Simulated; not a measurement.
**Phonon dispersion of AlPO4**

The calculation used an electronic-structure code, DFT PBE, scalar-relativistic, plane waves, PAW. Cutoff 420 eV, 6×6×6 k-points (Γ-centred), fixed occupations. No spin polarisation. Phonons by linear response, acoustic sum rule imposed.

The cell, relaxed at this level:
```xyz
6
Lattice="0.0000 3.7768 3.7768 3.7768 0.0000 3.7768 3.7768 3.7768 0.0000" Properties=species:S:1:pos:R:3 pbc="T T T"
Al    0.0000    0.0000    0.0000
P     1.8884    1.8884    1.8884
O     1.0039    1.0039    1.0039
O     2.7729    2.7729    1.0039
O     2.7729    1.0039    2.7729
O     1.0039    2.7729    2.7729
```

The structure comes from a generated guess, relaxed at this level; another structure or a mixture of phases may lie lower. The q mesh is coarse, so values between its points are rough.

Force constants from linear response on a 2×2×2 q mesh.

**Question.** Is the structure dynamically stable on the q mesh?

**Answer.** No: at q = (0.000, 0.000, 0.000) a mode is imaginary, 83i cm⁻¹.

**Question.** Give the frequencies (cm⁻¹) at the zone-boundary points of high symmetry (interpolated where a point lies off the q mesh).

**Answer.**
```csv
point,q,frequencies
X,-0.500 -0.500 0.000,54i 54i 157 214 214 272 325 358 369 369 494 583 680 680 1109 1109 1173 1247
U,-0.375 -0.375 0.250,58i 126 143 186 212 244 337 359 374 394 463 567 679 703 1108 1119 1168 1236
K,-0.375 0.000 0.375,58i 126 143 186 212 244 337 359 374 394 463 567 679 703 1108 1119 1168 1236
L,0.000 0.000 0.500,83i 36i 36i 184 184 282 340 340 389 389 434 636 677 677 1107 1107 1167 1239
W,-0.500 -0.250 0.250,114 115 122 163 223 241 335 362 386 391 459 555 692 697 1112 1119 1168 1234
```

Run time: the PBE phonon run behind this took 5.1 min on one thread of Arm Neoverse V1, with a peak memory of 0.89 GiB. The command was `dft run input.yaml --threads 1 --pin off --max-ram 2048MiB --backend cpu --events-out ev --progress --plain --runs-dir out`. The host was shared, and the program was a development build.
